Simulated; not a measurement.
## Coordination and ⁹Be quadrupole coupling in Be5ZnF12

Cell: a COD entry, relaxed with PBE at fixed cell and then changed (atom 3 (Be) replaced by Zn, ions relaxed).

```cif
data_Be5ZnF12
_symmetry_space_group_name_H-M 'I-4'
_symmetry_Int_Tables_number 82
_cell_length_a 8.5297
_cell_length_b 8.5297
_cell_length_c 8.5297
_cell_angle_alpha 90.000
_cell_angle_beta 90.000
_cell_angle_gamma 90.000
loop_
_atom_site_label
_atom_site_type_symbol
_atom_site_symmetry_multiplicity
_atom_site_Wyckoff_symbol
_atom_site_fract_x
_atom_site_fract_y
_atom_site_fract_z
Be1 Be 2 c 0.0000 0.5000 0.2500
Be2 Be 8 g 0.4636 0.2584 0.9929
Zn Zn 2 d 0.5000 0.0000 0.2500
F7 F 8 g 0.3938 0.1538 0.1244
F9 F 8 g 0.9893 0.3478 0.3514
F11 F 8 g 0.8849 0.1585 0.5578
```

One atom of each set is listed; the run and its k-mesh use a cell of 18 atoms with edges of 7.39, 7.39, 7.39 Å.

Level of theory: DFT, PBE, plane waves and PAW, scalar-relativistic, 420 eV cutoff, Γ-centred 4×4×4 k-points, Fermi–Dirac smearing 0.02 eV.

Q(⁹Be) = 52.88 mb.

Problem. Rank these Be sites by |C_Q|, smallest first.
A. Be2: 4 F at 1.55–1.57 Å
B. Be1: 4 F at 1.56 Å

Solution. B (0.017 MHz, η = 0.00), A (0.108 MHz, η = 0.79).

An axis of threefold or higher order runs through Be1, so V_zz lies along it and η is zero.

The run behind this (18 atoms in its input) needed 3 min of wall time on one thread of Arm Neoverse V1. Launch command: `dft run input.yaml --threads 1 --pin off --max-ram 3072MiB --backend cpu --events-out ev --progress --plain --runs-dir out`. The host was shared, so the time is rough. The program was a development build.
